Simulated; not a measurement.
**What settings do to one calculation: a Pb vacancy in cubic perovskite CsPbBr3, 9 atoms, charge −2**

unnamed code (PAW, plane waves), atoms fixed. The base input:

```yaml
crystal:
  lattice:
    - [11.763330, 0.000000, 0.000000]
    - [0.000000, 5.881665, 0.000000]
    - [0.000000, 0.000000, 5.881665]
  atoms:
    - { symbol: Cs, position: [0.000795, 0.002422, 0.005550] }
    - { symbol: Cs, position: [0.502122, 0.997486, 0.996142] }
    - { symbol: Pb, position: [0.749194, 0.504847, 0.492664] }
    - { symbol: Br, position: [0.249533, 0.499203, 0.998825], spin: 0.5 }
    - { symbol: Br, position: [0.747313, 0.504831, 0.997161] }
    - { symbol: Br, position: [0.998858, 0.499260, 0.502750], spin: 0.5 }
    - { symbol: Br, position: [0.499330, 0.497263, 0.500602], spin: 0.5 }
    - { symbol: Br, position: [0.250261, 0.000269, 0.501240], spin: 0.5 }
    - { symbol: Br, position: [0.751250, 0.997533, 0.499595] }
kpoints:
  mp_grid: { grid: [2, 2, 2], shift: [0.5, 0.5, 0.5] }
hamiltonian:
  xc: pbesol
total_charge: -2
magnetization:
  spin_polarized: true
scf:
  occupations: { method: fermi_dirac, width: 0.01 }
output:
  forces: true
  eigenvalues: true
  populations: true
  charged_corrections: { epsilon: 20 }
```

Command:

```sh
dft run in.yaml --threads 7 --pin off --max-ram 13300MiB --runs-dir r --events-out ev --progress --plain
```

It converged in 13 iterations and 4.7 s of wall time on 7 threads of a Neoverse-V2 processor, on a host shared with other runs; peak host memory 1.2 GiB; largest force component 0.90 eV/Å. The cutoff was the default, 420 eV. The base isn't a converged reference: it has few k points, and its atoms are unrelaxed. Each run below changes the keys shown and caps the iterations.

```
run                                                                       changed     ending  iterations  free energy less the base (meV per atom)  rms change of forces (eV/Å)  change of pressure (GPa)  wall time (s, shared host)
  1                                      xc lda, dr2_threshold 1e-09, max_iter 60  converged          13                                other zero                        0.030                         –                       4 CPU
  2                    xc_grid 2 (2 is the default), dispersion d3bj, max_iter 50  converged          13                                other zero                        0.004                         –                     4.3 CPU
  3                   accuracy low (cutoff and grids as in the base), max_iter 90  converged          13                                       0.0                        0.000                         –                     4.4 CPU
  4  accuracy low (cutoff and grids as in the base), max_iter 50, total_charge -4  converged          19                                other zero                        0.372                         –                     5.9 CPU
  5              mixing beta 0.1, mixing algorithm linear, xc r2scan, max_iter 50    refused           –                                         –                            –                         –                           –
```

«Other zero»: another functional, charge or dispersion term moves the zero of energy, so the difference says nothing of accuracy.

Runs lost to time or memory, or doubtful for a known weakness of the program, are left out.

Q: Why did some runs give no result?

A: - run 5: YAML parse error: error: line 26 column 35: unknown variant `linear`, expected one of auto, anderson, broyden, msr1
